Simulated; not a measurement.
# K3BrO: the cost of one run

Computed with an electronic-structure code (DFT PBE, scalar-relativistic, plane waves, PAW, unless a step's input says otherwise).

### 1 The system as given

It takes space group Pm-3m (No. 221, cubic). The conventional cell has a = 5.190 Å, b = 5.190 Å, c = 5.190 Å, α = 90.00°, β = 90.00°, γ = 90.00°. Around K (site symmetry 4/mmm) lie 2 O at 2.60 Å and 8 K at 3.67 Å and 4 Br at 3.67 Å. Br (site symmetry m-3m) has 12 K at 3.67 Å as nearest neighbours. O (site symmetry m-3m) has 6 K at 2.60 Å as nearest neighbours.

Structure file:

```
K Br O
1.0
     5.19026    0.00000    0.00000
     0.00000    5.19026    0.00000
     0.00000    0.00000    5.19026
K Br O
3 1 1
Direct
  0.00000 0.00000 0.50000
  0.00000 0.50000 0.00000
  0.50000 0.00000 0.00000
  0.50000 0.50000 0.50000
  0.00000 0.00000 0.00000
```

The structure comes from the Materials Project (structure only).

### 2 Functional and cell changed: PBEsol

What differs from the listed cell: strain xx, yy, zz, yz, xz, xy = -1.9, -1.9, -1.9, +0.0, +0.0, +0.0 %.

input.yaml

```yaml
crystal:
  lattice:
    - [5.0931541704, 0.0, 0.0]
    - [0.0, 5.0931541704, 0.0]
    - [0.0, 0.0, 5.0931541704]
  atoms:
    - { symbol: K, position: [0.0, 0.0, 0.5] }
    - { symbol: K, position: [0.0, 0.5, 0.0] }
    - { symbol: K, position: [0.5, 0.0, 0.0] }
    - { symbol: Br, position: [0.5, 0.5, 0.5] }
    - { symbol: O, position: [0.0, 0.0, 0.0] }
basis:
  ecutwfc: 420
kpoints:
  mp_grid: { grid: [6, 6, 6] }
hamiltonian:
  xc: pbesol
scf:
  occupations: { method: gaussian, width: 0.02 }
output:
  forces: true
  stress: true
  eigenvalues: true
```

Q: Estimate wall time and peak memory on 1 thread of an Arm CPU, shared host.

About 3.9 s, with a peak of 0.36 GiB.
